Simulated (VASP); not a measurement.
# TiAl (an interface model) in VASP: further runs

One crystal, TiAl (an interface model), is run at these levels: LDA; tasks: single point, relaxation of the atoms.

All numbers are computed with VASP 6.6.1; they aren't measurements. Logs are shortened: lines on timing, memory, paths and dates and some standing lists are left out, and cuts for length are marked.

## Step 1: The crystal as given

The cell holds a interface, 8 atoms: a = 2.862 Å, b = 2.862 Å, c = 28.296 Å, α = 90.00°, β = 90.00°, γ = 120.00°.

The cell was built by a generator and needn't be a form met in nature.

## Step 2: Single point, LDA

The input, INCAR:

```
ALGO = Fast
DIPOL = 0.5 0.5 0.497
EDIFF = 1E-7
ENCUT = 520
GGA = CA
IDIPOL = 3
ISIF = 2
ISMEAR = 1
LASPH = T
LCHARG = F
LDIPOL = T
LREAL = F
LWAVE = F
NBANDS = 40
NELM = 100
PREC = Accurate
SIGMA = 0.1
```

The input, KPOINTS:

```
k-points
0
Gamma
  15 15 1
```

The input, POSCAR:

```
TiAl
1.0
    2.8621935680      0.0000000000      0.0000000000
   -1.4310967840      2.4787323405      0.0000000000
    0.0000000000      0.0000000000     28.2961272063
Ti Al
4 4
Direct
    0.3333333333      0.6666666667      0.2120431519
    0.6666666667      0.3333333333      0.2867599321
    0.3333333333      0.6666666667      0.3698228512
    0.6666666667      0.3333333333      0.4470961742
    0.6666666667      0.3333333333      0.5433432330
    0.3333333333      0.6666666667      0.6243667234
    0.0000000000      1.0000000000      0.7055028979
    0.6666666667      0.3333333333      0.7875249630
```

Potentials or basis: VASP PAW LDA potentials, release 64 (Ti_sv, Al).

On the command line:

```console
$ cat potpaw_LDA.64/Ti_sv/POTCAR potpaw_LDA.64/Al/POTCAR > POTCAR
$ mpirun -np 1 vasp_std > vasp.out
```

OUTCAR:

```text
EDIFF = 1E-7
   ENCUT = 520
   GGA = CA
   ISIF = 2
   ISMEAR = 1
   LASPH = T
   LREAL = F
   NELM = 100
   PREC = Accurate

 ion  position               nearest neighbor table
   1  0.333  0.667  0.212-   2 2.68   2 2.68   2 2.68
   2  0.667  0.333  0.287-   1 2.68   1 2.68   1 2.68   3 2.87   3 2.87   3 2.87
   3  0.333  0.667  0.370-   4 2.74   4 2.74   4 2.74   2 2.87   2 2.87   2 2.87
   4  0.667  0.333  0.447-   5 2.72   3 2.74   3 2.74   3 2.74
   5  0.667  0.333  0.543-   4 2.72   6 2.83   6 2.83   6 2.83
   6  0.333  0.667  0.624-   5 2.83   5 2.83   5 2.83   7 2.83   7 2.83   7 2.83
   7  0.000  0.000  0.706-   6 2.83   6 2.83   6 2.83   8 2.85   8 2.85   8 2.85
   8  0.667  0.333  0.788-   7 2.85   7 2.85   7 2.85

  LATTYP: Found a hexagonal cell.
 ALAT       =     2.8621935680
 C/A-ratio  =     9.8861682601

  Lattice vectors:

 A1 = (   2.8621935680,   0.0000000000,   0.0000000000)
 A2 = (  -1.4310967840,   2.4787323405,   0.0000000000)
 A3 = (   0.0000000000,   0.0000000000,  28.2961272063)

Analysis of symmetry for initial positions (statically):
=====================================================================
 Subroutine PRICEL returns:
 Original cell was already a primitive cell.

 Routine SETGRP: Setting up the symmetry group for a
 hexagonal supercell.

 Subroutine GETGRP returns: Found  6 space group operations
 (whereof  6 operations were pure point group operations)
 out of a pool of 24 trial point group operations.

The static configuration has the point symmetry C_3v.

Analysis of symmetry for dynamics (positions and initial velocities):
=====================================================================
 Subroutine PRICEL returns:
 Original cell was already a primitive cell.

 Routine SETGRP: Setting up the symmetry group for a
 hexagonal supercell.

 Subroutine GETGRP returns: Found  6 space group operations
 (whereof  6 operations were pure point group operations)
 out of a pool of 24 trial point group operations.

The dynamic configuration has the point symmetry C_3v.

 Subroutine INISYM returns: Found  6 space group operations
 (whereof  6 operations are pure point group operations),
 and found     1 'primitive' translations

----------------------------------------------------------------------------------------

                                     Primitive cell

  volume of cell :     200.7500

  direct lattice vectors                    reciprocal lattice vectors
     2.862193568  0.000000000  0.000000000     0.349382380  0.201716011  0.000000000
    -1.431096784  2.478732341  0.000000000     0.000000000  0.403432022  0.000000000
     0.000000000  0.000000000 28.296127206     0.000000000  0.000000000  0.035340525

  length of vectors
     2.862193568  2.862193568 28.296127206     0.403432022  0.403432022  0.035340525

  position of ions in fractional coordinates (direct lattice)
     0.333333333  0.666666667  0.212043152
     0.666666667  0.333333333  0.286759932
     0.333333333  0.666666667  0.369822851
     0.666666667  0.333333333  0.447096174
     0.666666667  0.333333333  0.543343233
     0.333333333  0.666666667  0.624366723
     0.000000000  0.000000000  0.705502898
     0.666666667  0.333333333  0.787524963

  ion indices of the primitive-cell ions
   primitive index   ion index
                 1           1
                 2           2
                 3           3
                 4           4
                 5           5
                 6           6
                 7           7
                 8           8

----------------------------------------------------------------------------------------

 KPOINTS: k-points

Automatic generation of k-mesh.
 Grid dimensions read from file:
 generate k-points for:   15   15    1

 Generating k-lattice:

  Cartesian coordinates                     Fractional coordinates (reciprocal lattice)
     0.023292159  0.013447734  0.000000000     0.066666667  0.000000000  0.000000000
     0.000000000  0.026895468  0.000000000     0.000000000  0.066666667  0.000000000
     0.000000000  0.000000000  0.035340525     0.000000000  0.000000000  1.000000000

  Length of vectors
     0.026895468  0.026895468  0.035340525

  Shift w.r.t. Gamma in fractional coordinates (k-lattice)
     0.000000000  0.000000000  0.000000000

 Subroutine IBZKPT returns following result:
 ===========================================

 Found     27 irreducible k-points:

 Following reciprocal coordinates:
            Coordinates               Weight
  0.000000  0.000000  0.000000      1.000000
  0.066667 -0.000000  0.000000      6.000000
  0.133333 -0.000000  0.000000      6.000000
  0.200000 -0.000000  0.000000      6.000000
  0.266667 -0.000000  0.000000      6.000000
  0.333333  0.000000  0.000000      6.000000
[... 16 lines left out ...]
  0.333333  0.200000  0.000000     12.000000
  0.400000  0.200000  0.000000      6.000000
 [... further k-points ...]
   k-points           NKPTS =     27   k-points in BZ     NKDIM =     27   number of bands    NBANDS=     40
   number of dos      NEDOS =    301   number of ions     NIONS =      8
   total plane-waves  NPLWV = 120960
   dimension x,y,z NGX =    24 NGY =   24 NGZ =  210
   dimension x,y,z NGXF=    48 NGYF=   48 NGZF=  420
   ions per type =               4   4
   NGX,Y,Z   is equivalent  to a cutoff of  13.94, 13.94, 12.34 a.u.
   NGXF,Y,Z  is equivalent  to a cutoff of  27.88, 27.88, 24.68 a.u.
 SYSTEM =  unknown system
   PREC   = accura    normal or accurate (medium, high low for compatibility)
   ISTART =      0    job   : 0-new  1-cont  2-samecut
   ICHARG =      2    charge: 1-file 2-atom 10-const
   ISPIN  =      1    spin polarized calculation?
   LNONCOLLINEAR =      F non collinear calculations
   LSORBIT =      F    spin-orbit coupling
   LASPH  =      T    aspherical Exc in radial PAW
   ENCUT  =  520.0 eV  38.22 Ry    6.18 a.u.   5.32  5.32 52.61*2*pi/ulx,y,z
   NELM   =    100;   NELMIN=  2; NELMDL= -5     # of ELM steps
   EDIFF  = 0.1E-06   stopping-criterion for ELM
   LREAL  =      F    real-space projection
   EDIFFG = 0.1E-05   stopping-criterion for IOM
   NSW    =      0    number of steps for IOM
   IBRION =     -1    ionic relax: 0-MD 1-quasi-New 2-CG
   NFREE  =      0    steps in history (QN), initial steepest desc. (CG)
   ISIF   =      2    stress and relaxation
   ISYM   =      2    0-nonsym 1-usesym 2-fastsym
   POTIM  = 0.5000    time-step for ionic-motion
   TEBEG  =    0.0;   TEEND  =   0.0 temperature during run
   PSTRESS=    0.0 pullay stress
   NELECT =      60.0000    total number of electrons
   NUPDOWN=      -1.0000    fix difference up-down
   EMIN   =  10.00;   EMAX   =-10.00  energy-range for DOS
   EFERMI =   0.00;   METHOD = LEGACY
   ISMEAR =     1;   SIGMA  =   0.10  broadening in eV -4-tet -1-fermi 0-gaus
   EFERMI_NEDOS =   21; number of points for ismear=-14 and -15
   IALGO  =     68    algorithm
   IMIX   =      4    mixing-type and parameters
     AMIX     =   0.40;   BMIX     =  1.00
     AMIX_MAG =   1.60;   BMIX_MAG =  1.00
  volume/ion in A,a.u.               =      25.09       169.34
  Fermi-wavevector in a.u.,A,eV,Ry     =   1.094561  2.068421 16.300652  1.198064
  Thomas-Fermi vector in A             =   2.230868
   LORBIT       =      0    0 simple, 1 ext, 2 COOP (PROOUT), +10 PAW based schemes
   GGA     = CA    functional components
   LHFCALC =     F    Hartree Fock is set to
   AEXX    =    0.0000 exact exchange contribution
   IVDW    =     0    specifies the selected vdW correction
   LEPSILON=     F    determine dielectric tensor
   LRPA    =     F    only Hartree local field effects (RPA)
 non-spin polarized calculation
 RMM-DIIS sequential band-by-band and
 Methfessel and Paxton  Order N= 1 SIGMA  =   0.10
  energy-cutoff  :      520.00
  volume of cell :      200.75
 maximum number of plane-waves:      5457
 NGX is ok and might be reduce to    24
   NGX = 11   NGY = 11   NGZ =105

 dipolmoment           0.000000      0.000000      0.060309 electrons x Angstroem

 number of electron      60.0000008 magnetization

 dipolmoment           0.000000      0.000000     -0.012449 electrons x Angstroem

 Free energy of the ion-electron system (eV)
  ---------------------------------------------------
  ext. energy  EPLUGINS =         0.00000000
  ---------------------------------------------------
  free energy    TOTEN  =       -48.93850676 eV

  energy without entropy =      -48.93411907  energy(sigma->0) =      -48.93704420

 E-fermi :   3.9515     XC(G=0):  -8.0575

 val. band max:        3.9480454347   @ k =   0.3333   0.1333   0.0000
 cond. band min:       3.9540453331   @ k =   0.3333   0.2000   0.0000
 fundamental gap:      0.0059998984
 Fermi energy:         3.9515059503

 k-point     1 :       0.0000    0.0000    0.0000
  band No.  band energies     occupation
      1     -52.1665      2.00000
      2     -52.1582      2.00000
      3     -51.9835      2.00000
      4     -51.8746      2.00000
      5     -29.1506      2.00000
      6     -29.0248      2.00000
[... 32 lines left out ...]
     39       5.9558      0.00000
     40       5.9971      0.00000

 k-point     2 :       0.0667   -0.0000    0.0000
  band No.  band energies     occupation
      1     -52.1610      2.00000
      2     -52.1531      2.00000
      3     -51.9795      2.00000
      4     -51.8714      2.00000
      5     -29.1404      2.00000
      6     -29.0201      2.00000
[... 935 lines left out ...]
     39       5.4152     -0.00000
     40       5.4920     -0.00000

 k-point    24 :       0.4000    0.2000    0.0000
  band No.  band energies     occupation
      1     -52.0286      2.00000
      2     -52.0247      2.00000
      3     -51.8847      2.00000
      4     -51.7981      2.00000
      5     -29.0348      2.00000
      6     -29.0032      2.00000
[... 32 lines left out ...]
     39       5.4085     -0.00000
     40       5.5258     -0.00000

 [... further k-points ...]

------------------------ aborting loop because EDIFF is reached ----------------------------------------

 vacuum level on the upper side and lower side of the slab       (xc-potential included)        -0.466        -0.167

  FORCE on cell =-STRESS in cart. coord.  units (eV):
  Direction    XX          YY          ZZ          XY          YZ          ZX
  --------------------------------------------------------------------------------------
  -------------------------------------------------------------------------------------
  Total       -3.1722526     -3.1722526     -0.0439993      0.0000000      0.0000000     -0.0000000
  in kB      -25.3176101    -25.3176101     -0.3511563      0.0000000      0.0000000     -0.0000000
  external PRESSURE =     -16.9954588 kB  Pullay stress =       0.0000000 kB

 VOLUME and BASIS-vectors are now :
 -----------------------------------------------------------------------------
  energy-cutoff  :      520.00
  volume of cell :      200.75
      direct lattice vectors                 reciprocal lattice vectors
     2.862193568  0.000000000  0.000000000     0.349382380  0.201716011  0.000000000
    -1.431096784  2.478732341  0.000000000     0.000000000  0.403432022  0.000000000
     0.000000000  0.000000000 28.296127206     0.000000000  0.000000000  0.035340525

 POSITION                                       TOTAL-FORCE (eV/Angst)
 -----------------------------------------------------------------------------------
     -0.00000      1.65249      6.00000         0.000000     -0.000000      0.010862
      1.43110      0.82624      8.11420         0.000000     -0.000000     -0.000472
     -0.00000      1.65249     10.46455        -0.000000      0.000000     -0.007334
      1.43110      0.82624     12.65109        -0.000000      0.000000     -0.005809
      1.43110      0.82624     15.37451        -0.000000      0.000000      0.001836
     -0.00000      1.65249     17.66716        -0.000000      0.000000     -0.001761
      0.00000      0.00000     19.96300        -0.000000      0.000000     -0.005544
      1.43110      0.82624     22.28391        -0.000000      0.000000      0.008222
 -----------------------------------------------------------------------------------
    total drift:                                0.000000      0.000000      0.000122

  FREE ENERGIE OF THE ION-ELECTRON SYSTEM (eV)
  ---------------------------------------------------
  free  energy   TOTEN  =       -48.9385067633 eV

  energy  without entropy=      -48.9341190711  energy(sigma->0) =      -48.93704420

 vacuum level on the upper side and lower side of the slab         7.964         8.268
```

It took 17 min on 1 thread of AMD EPYC 9R45 (Zen 5), shared host; peak memory 0.33 GiB.

Results:

```
Free energy            : -48.9385 eV
Largest force          : 0.011 eV/Å
Band gap on the k mesh : none (metal or under the smearing width)
```

Forces in eV/Å, atoms in the order of the input:
```
Ti   0.000  0.000  0.011
Ti   0.000  0.000  0.000
Ti   0.000  0.000 -0.007
Ti   0.000  0.000 -0.006
Al   0.000  0.000  0.002
Al   0.000  0.000 -0.002
Al   0.000  0.000 -0.006
Al   0.000  0.000  0.008
```

## Step 3: Relaxation of the atoms, LDA

The input, INCAR:

```
SYSTEM = TiAl
ALGO = Fast ; DIPOL = 0.5 0.5 0.497
EDIFF = 1E-6 ; EDIFFG = -0.02
ENCUT = 520 ; GGA = CA
IBRION = 2 ; IDIPOL = 3
ISIF = 2 ; ISMEAR = 1
LASPH = .TRUE. ; LCHARG = .FALSE.
LDIPOL = .TRUE. ; LREAL = .FALSE.
LWAVE = .FALSE. ; NELM = 100
NSW = 90 ; PREC = Accurate
SIGMA = 0.1
```

The input, KPOINTS:

```
k-points
0
G
  15 15 1
  0 0 0
```

The input, POSCAR:

```
TiAl
1.0
    2.8621935680      0.0000000000      0.0000000000
   -1.4310967840      2.4787323405      0.0000000000
    0.0000000000      0.0000000000     28.2961272063
Ti Al
4 4
Selective dynamics
Direct
    0.3333333333      0.6666666667      0.2120431519  F F F
    0.6666666667      0.3333333333      0.2864006920  T T T
    0.3333333333      0.6666666667      0.3685356121  T T T
    0.6666666667      0.3333333333      0.4454687305  T T T
    0.6666666667      0.3333333333      0.5419546494  T T T
    0.3333333333      0.6666666667      0.6246738278  T T T
    0.0000000000      1.0000000000      0.7077485087  T T T
    0.6666666667      0.3333333333      0.7915152334  T T T
```

Potentials or basis: VASP PAW LDA potentials, release 64 (Ti_sv, Al).

On the command line:

```console
$ cat potpaw_LDA.64/Ti_sv/POTCAR potpaw_LDA.64/Al/POTCAR > POTCAR
$ mpirun -np 1 vasp_std > vasp.out
```

Wall time 58 min (1 thread of AMD EPYC 9R45 (Zen 5), shared host); peak memory 0.33 GiB.

The run converged. Its results:

* Free energy: -48.9382 eV
* Energy gained by relaxing: 1.4 meV/atom
* Ionic steps: 11
* Band gap on the k mesh: none (metal or under the smearing width)

Step by step:
```tsv
step	energy change (eV)	largest force (eV/Å)	pressure (GPa)
1	0.0000	0.1202	-1.89
2	-0.0019	0.1122	-1.89
3	-0.0054	0.0965	-1.85
4	-0.0062	0.1988	-1.76
5	-0.0069	0.1400	-1.80
6	-0.0087	0.1019	-1.80
7	-0.0106	0.0705	-1.81
8	-0.0106	0.0673	-1.80
9	-0.0111	0.0364	-1.80
10	-0.0114	0.0354	-1.79
11	-0.0116	0.0247	-1.81
```

Final structure:
```xyz
8
Lattice="2.8622 0.0000 0.0000 -1.4311 2.4787 0.0000 0.0000 0.0000 28.2961" Properties=species:S:1:pos:R:3 pbc="T T T"
Ti    0.0000    1.6525    6.0000
Ti    1.4311    0.8262    8.1166
Ti    0.0000    1.6525   10.4709
Ti    1.4311    0.8262   12.6593
Al    1.4311    0.8262   15.3915
Al    0.0000    1.6525   17.6942
Al    0.0000    0.0000   19.9945
Al    1.4311    0.8262   22.3179
```

Levels at points of the mesh, in eV from the Fermi level:
```tsv
k point	band 26	band 27	band 28	band 29	band 30	band 31	band 32	band 33	band 34	band 35
(0.00, 0.00, 0.00)	-0.77	-0.27	0.43	0.62	0.62	0.67	0.67	0.67	0.81	0.81
```

[end of part 1 of 2]
